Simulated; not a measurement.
## Equation of state of niobium, diamond

All numbers below come from DFT, PBEsol, plane waves (420 eV) with PAW, scalar-relativistic. (PAW data from PBE, frozen cores regenerated.)

The cell is scaled uniformly from the relaxed one, with fractional coordinates and shape fixed. Energies are extrapolated to zero smearing, pressures are those at the given smearing. Magnetic state: spin not included.

```json
{"V (Å³/atom)": "21.612", "E − E₀ (meV/atom)": "99.3", "P (GPa)": "12.46"}
{"V (Å³/atom)": "22.595", "E − E₀ (meV/atom)": "39.3", "P (GPa)": "7.43"}
{"V (Å³/atom)": "23.577", "E − E₀ (meV/atom)": "8.1", "P (GPa)": "3.30"}
{"V (Å³/atom)": "24.560", "E − E₀ (meV/atom)": "0.2", "P (GPa)": "-0.01"}
{"V (Å³/atom)": "25.542", "E − E₀ (meV/atom)": "10.6", "P (GPa)": "-2.69"}
{"V (Å³/atom)": "26.524", "E − E₀ (meV/atom)": "35.9", "P (GPa)": "-4.88"}
{"V (Å³/atom)": "27.507", "E − E₀ (meV/atom)": "73.5", "P (GPa)": "-6.68"}
```

Task: Fit a third-order Birch-Murnaghan equation.

Result: V₀ = 24.46 Å³/atom, B₀ = 77 GPa, B₀′ = 4.4.

Run times: 7 timed runs behind this (PBEsol equation of state; inputs of 2 atoms) took 0.95 to 1.4 s of wall time each (median 0.98 s), on 2 threads (processor not recorded). The program was a development build.
